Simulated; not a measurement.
Structure search for Zr2Te3O

The calculation used DFT PBE, scalar-relativistic, plane waves, PAW. All cells share a 420 eV cutoff and Γ-centred k meshes spaced at most about 0.3 Å⁻¹ (about 0.25 or finer for metals, 2π included). No spin polarisation.

Formation energies are uncorrected and refer to the elements' standard structures at the same level (O₂ as a molecule).

All energies are static (0 K, no zero-point motion). Only the structures computed here compete, so a lower one can exist. The k mesh leaves some 4 meV/atom of noise in the energy of each metallic cell. No dispersion correction is applied, so the spacing and binding between layers, chains or molecules are poorly described (Pmm2), and this can change margins and order among such cells. Spin–orbit coupling, which can matter for Te, is left out. The reference form of Te is held partly by dispersion forces, which this level lacks.

Invented guesses were relaxed alike, and ends that match in structure were merged. ΔE counts from the first row. Coordination counts O or Te atoms around Zr (for each partner element, those within 1.25 times its shortest distance or 1.15 times the sum of covalent radii, where it is the nearest in units of that sum or under 1.3; a plus sign parts groups by distance over the sum of covalent radii; a slash parts the counts of unlike sites).

```
#                                        reached from  type and space group  atoms  Å³/atom  coordination  ΔE (meV/atom)  gap on mesh (eV)
1  a relaxed cell, shaken at random and relaxed again            Cm (No. 8)      6     27.7      Zr 1+5/6              0              0.00
2                                         random cell      I4/mmm (No. 139)      6     27.9        Zr 1+5              4              0.00
3                                Ti2AlGe3 type (Amm2)         Amm2 (No. 38)      6     24.6      Zr 8/2+8             46              0.00
4                                Eu2In3Ni type (Pmm2)         Pmm2 (No. 25)      6     30.1      Zr 2+6/8             78              0.00
```

The first two are tied within the noise. The first: Space group Cm (No. 8), monoclinic, a = 8.333 Å, b = 8.206 Å, c = 6.372 Å, β = 130.2°. Around Zr on its first site lie 1 O at 2.04 Å and 5 Te at 2.79–2.98 Å; Zr on its second site has 1 O at 1.90 Å and 5 Te at 2.97–3.10 Å; Te on a site of symmetry 1 is surrounded by 4 Zr at 2.89–3.10 Å; Te on a site of symmetry m has 1 Zr at 2.79 Å and 1 Zr at 3.04 Å; around O lie 1 Zr at 1.90 Å and 1 Zr at 2.04 Å. Its energy over the elements is −1.14 eV/atom. It lies below the elements, which doesn't yet make it stable against other compounds or structures. An observed structure of this formula, if there is one, may be missing.

```xyz
6
Lattice="4.1664 -4.1030 0.0000 4.1664 4.1030 0.0000 -4.1161 0.0000 4.8641" Properties=species:S:1:pos:R:3 pbc="T T T"
Zr    4.0231    0.0000    2.1051
Zr    0.2301    0.0000    3.0469
Te    2.1136   -2.1602    2.2544
Te    2.1136    2.1602    2.2544
Te    8.2951    0.0000    0.0226
O     4.1758    0.0000    0.0708
```

The second: Space group I4/mmm (No. 139), tetragonal, a = 5.883 Å, c = 9.686 Å. Zr has 1 O at 1.96 Å and 5 Te at 2.88–2.98 Å; Te on a site of symmetry -4m2 has 4 Zr at 2.98 Å; Te on a site of symmetry 4/mmm has 2 Zr at 2.88 Å; O is surrounded by 2 Zr at 1.96 Å. Counting O or Te atoms around Zr, the first has Zr 1+5/6 and the second has Zr 1+5. Cells relaxed within their symmetry can be saddle points.
